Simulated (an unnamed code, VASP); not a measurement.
**AlGaN2: VASP beside the unnamed code**

```xyz
4
Lattice="-2.1468 2.2529 3.4423 2.1468 -2.2529 3.4423 2.1468 2.2529 -3.4423" Properties=species:S:1:pos:R:3 pbc="T T T"
Al    0.0000    0.0000    3.4423
Ga    2.1468    0.0000    0.0000
N     3.6315    0.0000    0.0000
N     0.6621    0.0000    0.0000
```

Alike in both runs: task single point; functional PBE; k mesh 6 × 6 × 6; occupations gaussian, width 0.1 eV; no spin polarisation.

```csv
,VASP,unnamed code
version,VASP 6.6.1,unnamed code
potentials or method,"VASP PAW PBE potentials, release 64 (Al, Ga_d, N)","scalar-relativistic, plane waves, PAW"
plane-wave cutoff (eV),520,420
valence electrons in the cell,26,26
```

|  | VASP | unnamed code | unnamed code less VASP |
| --- | --- | --- | --- |
| gap on the k mesh at the Fermi level (eV) | none | none | - |
| rms of the force components (eV/Å) | 7.129 | 7.249 | +0.1194 |

Atom by atom the forces differ by 0.119 eV/Å (rms over components). A gap of «none» marks a metal or a gap that the smearing closes.

Caveats: forces of over 1 eV/Å show positions far from the minimum, so gaps and moduli don't describe the material at rest.

How long it took:

|  | VASP | unnamed code |
| --- | --- | --- |
| wall time | not given | 1.8 s |
| run on | 1 core | 1 thread |
| processor | AMD EPYC 7R13 (Zen 3) | Intel Xeon 6975P-C (Granite Rapids) |
| launch command | `mpirun -np 1 vasp_std > vasp.out` | `dft run input.yaml --threads 1 --pin off --max-ram 2560MiB --backend cpu --events-out ev --progress --plain --runs-dir out` |

Each run was timed once on a shared host, so it is rough. A time includes anything else that the run computed. The unnamed code was a development build. These times show the scale of the cost.
